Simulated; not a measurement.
The elements of this relaxed trial crystal are hidden behind letters.

```
lattice vectors (Å)
   4.4568    0.0000    0.0000
  -2.2284    3.8597    0.0000
   0.0000    0.0000   14.5645
fractional positions
X 0.3333 0.6667 0.0061
X 0.3333 0.6667 0.4910
X 0.6667 0.3333 0.2483
X 0.6667 0.3333 0.7645
Z 0.3333 0.6667 0.6877
Q 0.3333 0.6667 0.1908
Q 0.6667 0.3333 0.4331
Q 0.6667 0.3333 0.9485
```

Level of theory: DFT PBE, scalar-relativistic, plane waves, PAW. The final run on the 8-atom cell used 420 eV, a Γ-centred 12×12×4 mesh, 0.01 eV smearing and no spin polarisation.

```
Space group                                : P3m1 (No. 156)
Conventional cell                          : a = 4.457 Å, c = 14.564 Å
Volume per atom                            : 31.32 Å³
Density                                    : 5.40 g/cm³
Energy over the elements                   : −0.576 eV/atom
Gap on the 12×12×4 mesh of the 8-atom cell : 0.07 eV
```

Energies are uncorrected and count from the elements' standard states at the same level.

Q: X is a d-block element of period 5, Z is a p-block element of period 5 and Q is a p-block element of period 4. Which elements are they?

A: X = Cd, Z = Te, Q = Se, so the formula is Cd4TeSe3. Density times volume gives a mean mass of 5.40 × 31.32/1.6605 = 101.9 u per atom, and this set has 101.8 u. Cd on its first site has 4 Se at 2.69–2.71 Å; Te is surrounded by 4 Cd at 2.81–2.87 Å; Se on its first site is surrounded by 4 Cd at 2.69–2.71 Å; 5 more sites not described. Other sets within the hints have nearly the same mass, so mass alone doesn't settle it; this one was computed.

These runs have no spin–orbit coupling, which can matter for Te. A structure relaxed within its symmetry needn't be a true minimum.

Wall times with 8 atoms in the input, where recorded: PBE single point, 2.9 s; PBE cell relaxation, 38 s. They ran on 4 threads of Intel Xeon 6975P-C (Granite Rapids). Launch command: `dft run input.yaml --threads 4 --pin off --max-ram 8192MiB --backend cpu --events-out ev --progress --plain --runs-dir out`. The times give a sense of scale, and aren't a controlled comparison. The hosts were shared, and the program was a development build.
